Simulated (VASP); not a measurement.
# GaP in VASP 6.6.1, single-point calculation

INCAR

```
ISPIN = 2
PREC = Accurate
LREAL = .FALSE.
ALGO = VeryFast
ISMEAR = -1
ISIF = 2
LWAVE = .FALSE.
EDIFF = 1E-7
SIGMA = 0.02
NSW = 0
LCHARG = .FALSE.
ENCUT = 520
IBRION = -1
NELM = 120
LASPH = .TRUE.
NBANDS = 16
GGA = PE
MAGMOM = -1 -1
```

KPOINTS

```
KPOINTS created by Atomic Simulation Environment
0
Gamma
8 8 8
0 0 0
```

POSCAR

```
Ga P
 1.0000000000000000
     0.0363386573000000    2.7617379518999998    2.7617379518999998
     2.7617379518999998    0.0363386573000000    2.7617379518999998
     2.7617379518999998    2.7617379518999998    0.0363386573000000
 Ga  P
   1   1
Cartesian
  0.0043580639329676  0.0043580639329676  0.0043580639329676
  1.3855955763420322  1.3855955763420322  1.3855955763420322
```

The recommended PBE PAW datasets give the neutral cell 18 valence electrons.

Command

```
mpirun -np 1 vasp_std
```

Question: How does this run end, and what does it give?

Answer: It converged. Results: pressure 0.8 GPa; magnetic moment of the cell 0.00 μB.

OSZICAR

```
N       E                     dE             d eps       ncg     rms          rms(c)
RMM:   1     0.835087242680E+01    0.83509E+01   -0.70284E+03  2080   0.135E+03
RMM:   2    -0.866396645249E+00   -0.92173E+01   -0.12468E+03  2080   0.252E+02
RMM:   3    -0.372584794341E+01   -0.28595E+01   -0.81328E+01  2080   0.874E+01
RMM:   4    -0.663370195244E+01   -0.29079E+01   -0.23535E+01  2080   0.475E+01
RMM:   5    -0.781823531355E+01   -0.11845E+01   -0.10102E+01  2080   0.302E+01
RMM:   6    -0.838618926007E+01   -0.56795E+00   -0.48462E+00  2080   0.196E+01
RMM:   7    -0.865791912258E+01   -0.27173E+00   -0.24821E+00  2080   0.137E+01
RMM:   8    -0.879709614128E+01   -0.13918E+00   -0.13202E+00  2080   0.961E+00
RMM:   9    -0.894172697554E+01   -0.14463E+00   -0.14084E+00  6681   0.715E+00
RMM:  10    -0.896441373920E+01   -0.22687E-01   -0.19333E-01  6841   0.230E+00
...
RMM:  15    -0.911857607058E+01    0.18739E-03   -0.33509E-02  6383   0.115E+00    0.778E-01
RMM:  16    -0.911931409183E+01   -0.73802E-03   -0.67836E-03  6589   0.611E-01    0.288E-01
RMM:  17    -0.911986652766E+01   -0.55244E-03   -0.13038E-03  6581   0.285E-01    0.103E-01
RMM:  18    -0.911995428498E+01   -0.87757E-04   -0.26293E-04  6817   0.138E-01    0.626E-02
RMM:  19    -0.912002211270E+01   -0.67828E-04   -0.73354E-05  6251   0.686E-02    0.210E-02
RMM:  20    -0.912003841664E+01   -0.16304E-04   -0.32725E-05  6083   0.378E-02    0.566E-03
RMM:  21    -0.912004040434E+01   -0.19877E-05   -0.60258E-06  6506   0.174E-02    0.332E-03
RMM:  22    -0.912004065415E+01   -0.24981E-06   -0.12279E-06  5872   0.866E-03    0.662E-04
RMM:  23    -0.912004069036E+01   -0.36205E-07   -0.30085E-07  5171   0.458E-03
   1 F= -.91200407E+01 E0= -.91200407E+01  d E =-.273582E-12  mag=    -0.0000
```

On sound settings PBE gives a gap of 1.50 eV on its mesh and a pressure of 0.8 GPa for the intended cell.

Cost: the VASP run behind this (2 atoms in its input) took 2.8 min on one MPI rank of Intel Xeon Platinum 8488C. The host was shared, so the time is rough.
